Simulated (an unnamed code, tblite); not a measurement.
# HgICl with GFN2-xTB from a Python script

These are simulated results from tblite 0.8.0, not measurements. The cell was built from a prototype and was relaxed with r2SCAN in plane waves (unnamed code). It may be hypothetical. It is a single sheet, repeated along a and b, with vacuum along c. All runs are without spin polarisation.

The sheet's in-plane cell has a = 4.160 Å, b = 4.160 Å (γ = 120.0°), and its outermost atoms lie 3.15 Å apart along the normal. Around Hg lie 3 Cl at 2.76 Å and 3 I at 2.99 Å; around Cl lie 3 Hg at 2.76 Å; around I lie 3 Hg at 2.99 Å.

tblite solves periodic systems at the zone centre alone, so the script builds a cluster of 3×3×1 conventional cells (27 atoms), which folds in a coarse mesh of k points.

Input script:

```python
import json
from ase import Atoms
from ase.build import make_supercell
from ase.units import Bohr, GPa, Hartree
from tblite.interface import Calculator

atoms = Atoms(['Hg', 'Cl', 'I'],
              cell=[[4.15954315, 0.0, 0.0], [-2.07977157, 3.60227004, 0.0], [0.0, 0.0, 29.83338203]],
              scaled_positions=[[0.0, 0.0, 0.306252938], [0.333333333, 0.666666667, 0.352180097], [0.666666667, 0.333333333, 0.246593421]],
              pbc=True)
cluster = make_supercell(atoms, [[3, 0, 0], [0, 3, 0], [0, 0, 1]])
calc = Calculator('GFN2-xTB', cluster.numbers, cluster.positions / Bohr, lattice=cluster.cell[:] / Bohr, periodic=cluster.pbc)
calc.set('temperature', 0.02 / Hartree)
calc.set('max-iter', 150)
res = calc.singlepoint()
levels = res.get('orbital-energies') * Hartree
nv = round(res.get('orbital-occupations').sum() / 2)
cells = len(cluster) // len(atoms)
out = {'energy_per_cell': res.get('energy') * Hartree / cells, 'homo': levels[nv - 1], 'lumo': levels[nv],
       'stress': (-res.get('virial') * Hartree / cluster.get_volume() / GPa).tolist(), 'charges': res.get('charges')[:len(atoms)].tolist(), 'electrons': 2 * nv / cells}
json.dump(out, open('results.json', 'w'))
for key, value in out.items():
    print(key, value)
```

Command: `python run.py`.

What it printed:

```
------------------------------------------------------------
  cycle        total energy    energy error   density error
------------------------------------------------------------
      1     -82.62626136066  -8.2642775E+01   3.9344460E-01
      2     -83.48352511805  -8.5726376E-01   3.3971998E-01
      3     -83.55112678779  -6.7601670E-02   2.6619990E-01
      4     -83.29316947749   2.5795731E-01   1.3059117E-01
      5     -83.57402516117  -2.8085568E-01   1.8197225E-02
      6     -83.57356442467   4.6073649E-04   1.0456431E-02
      7     -83.57435545749  -7.9103281E-04   1.5129661E-03
      8     -83.57435173152   3.7259671E-06   1.1355523E-03
      9     -83.57435728259  -5.5510700E-06   1.4897040E-04
     10     -83.57435731368  -3.1085747E-08   9.8225846E-05
     11     -83.57435732668  -1.3007934E-08   1.7376165E-05
------------------------------------------------------------

energy_per_cell -252.68601099498062
homo -13.087943861471246
lumo -9.920188631223178
stress [[0.2761170776819565, -3.6513074350510125e-05, -1.1026417915042084e-08], [-3.651307435054436e-05, 0.27607502855781607, -3.649133017688382e-08], [-1.1026417946931285e-08, -3.649133018957843e-08, -0.060070434085070734]]
charges [0.1917031152690254, -0.16083062676048057, -0.030872085714996562]
electrons 16.0
```

The cycle table is in hartree for the whole cluster, and the lines after it are in eV (the energy for one cell). The printed stress is in GPa and positive in compression, and the pressure is its mean diagonal, here averaged over the vacuum too.

GFN2-xTB gives a gap of 3.17 eV. On the same cell, plane-wave PBE (unnamed code, 12×12×1 k points and the special points) gives a gap of 1.61 eV and r2SCAN a gap of 1.95 eV; on shared hosts these took about 32 and 75 core-seconds on the 3-atom cell. Spin-orbit coupling, left out in all these runs, can cut or reorder the gap by tenths of an eV, up to about 1 eV with Pb or Bi. xTB was fitted to molecules, so gaps, charges and pressures of solids can be far off, and the gap also depends on the size of the cluster.

xTB was fitted mostly to molecules, and a small cluster samples few k points, so gaps, pressures and kinks along a curve can be far from a solid's.

Spin-orbit coupling is left out; in compounds of Pb, Bi, Tl or Hg it can lower a gap by up to about 1 eV, split its edges or invert the bands.
